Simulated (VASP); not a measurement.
# MgS: surface energy

MgS, slab, 20 atoms in the cell. PBE; PAW potentials S, Mg (PBE set).

Crystal: MgS, Fm-3m; Vacuum (Å): 20; k-point spacing in the plane (1/Å): 0.2; Face: (2 1 1); Atomic planes: 10; Starting cell: bulk cell relaxed first with the same functional.

## Input

INCAR.step1:
```
SYSTEM = MgS
ALGO = Normal ; EDIFF = 1E-7
ENCUT = 470 ; GGA = PE
ISMEAR = 0 ; KPAR = 4
LASPH = .True. ; LCHARG = .False.
LREAL = .False. ; LWAVE = .False.
NELM = 120 ; PREC = Accurate
SIGMA = 0.02
```

INCAR.step2, as INCAR.step1 but for:
```
+ AMIN = 0.01
+ DIPOL = 0.5 0.5 0.5
+ IDIPOL = 3
+ LDIPOL = .True.
+ LVACPOTAV = .True.
+ LVHAR = .True.
```

KPOINTS.step1:
```
Automatic mesh
0
Gamma
  4 9 50
  0 0 0
```

KPOINTS.step2:
```
Automatic mesh
0
Gamma
  4 9 1
  0 0 0
```

POSCAR.step1:
```
MgS
1.0
    9.0471241682      0.0000000000      0.0000000000
    0.0000000000      3.6934729752      0.0000000000
   -3.0157080561      1.8467364877      1.0662138083
S Mg
1 1
Direct
    0.5000000000      0.0000000000      0.0000000000
    0.0000000000      0.0000000000      0.0000000000
```

POSCAR.step2:
```
MgS
1.0
    9.0471241682      0.0000000000      0.0000000000
    0.0000000000      3.6934729752      0.0000000000
    0.0000000000      0.0000000000     29.5959242737
S Mg
10 10
Direct
    0.3333333333      0.2500000000      0.3378843623
    0.0000000000      0.7500000000      0.3739100596
    0.6666666667      0.2500000000      0.4099357568
    0.3333333333      0.7500000000      0.4459614541
    0.0000000000      0.2500000001      0.4819871513
    0.6666666666      0.7500000001      0.5180128487
    0.3333333333      0.2500000001      0.5540385459
    0.0000000000      0.7500000001      0.5900642432
    0.6666666666      0.2500000001      0.6260899404
    0.3333333333      0.7500000001      0.6621156377
    0.8333333333      0.2500000000      0.3378843623
    0.5000000000      0.7500000000      0.3739100596
    0.1666666667      0.2500000000      0.4099357568
    0.8333333333      0.7500000000      0.4459614541
    0.5000000000      0.2500000001      0.4819871513
    0.1666666666      0.7500000001      0.5180128487
    0.8333333333      0.2500000001      0.5540385459
    0.5000000000      0.7500000001      0.5900642432
    0.1666666666      0.2500000001      0.6260899404
    0.8333333333      0.7500000001      0.6621156377
```

Commands (each step's output is kept before the next begins):
```
cat potpaw_PBE.64/S/POTCAR potpaw_PBE.64/Mg/POTCAR > POTCAR
cp INCAR.step1 INCAR
cp KPOINTS.step1 KPOINTS
cp POSCAR.step1 POSCAR
mpirun -np 4 vasp_std > vasp.out
rm WAVECAR CHG
cp INCAR.step2 INCAR
cp KPOINTS.step2 KPOINTS
cp POSCAR.step2 POSCAR
mpirun -np 4 vasp_std > vasp.out
```

## Result

- Surface energy, atoms not relaxed (J/m²): 1.77
- Work function, upper and lower face (eV): 4.56, 4.56

Work function: 4.56 eV on both faces.

Limits: The atoms keep their starting positions, so the number serves for convergence, not as the relaxed result.

VASP 6.6.1 took 701 s on 4 cores (Intel Xeon 6975P-C (Granite Rapids)), a shared host.
